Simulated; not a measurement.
Ba: one input, then a changed one

The cell was built from the sc type and relaxed in the same program; it needn't be a known or the stable phase. The listed cell was then made from it by scaling, straining or moving an atom.

First run: DFT, PBE, PAW with the program's default frozen-core files, scalar-relativistic.

Command: `dft run input.yaml --threads 1 --pin off --max-ram 2048MiB --backend cpu --events-out ev --progress --plain --runs-dir out` The run took 4.9 s on 1 thread of Arm Neoverse V1 (shared host), peak memory 0.37 GiB.

```yaml
crystal:
  lattice:
    - [3.88320303, 0.0, 0.0]
    - [0.0, 3.88320303, 0.0]
    - [0.0, 0.0, 3.88320303]
  atoms:
    - { symbol: Ba, position: [0.0, 0.0, 0.0] }
kpoints:
  mp_grid: { grid: [13, 13, 13] }
scf:
  occupations: { method: fermi_dirac, width: 0.05 }
hamiltonian:
  xc: pbe
  pseudopotentials: { kind: paw }
output:
  forces: true
  stress: true
  eigenvalues: true
  efg: { contact_densities: true }
```

Result: converged; pressure 0.41 GPa; no gap on the k mesh; 6 SCF iterations.

Spin–orbit coupling is left out, though it moves levels of the heavy atoms by tenths of an eV or more.

The input is then changed:

```diff
@@ -18,3 +18,5 @@
   eigenvalues: true
   efg: { contact_densities: true }
+basis:
+  ecutwfc: "14.7 Ry"
```

Task: What does the second run give?

Result: It converged; energy at zero smearing +493.1 meV/atom from the first run; pressure 0.57 GPa; no gap on the k mesh; 6 SCF iterations.
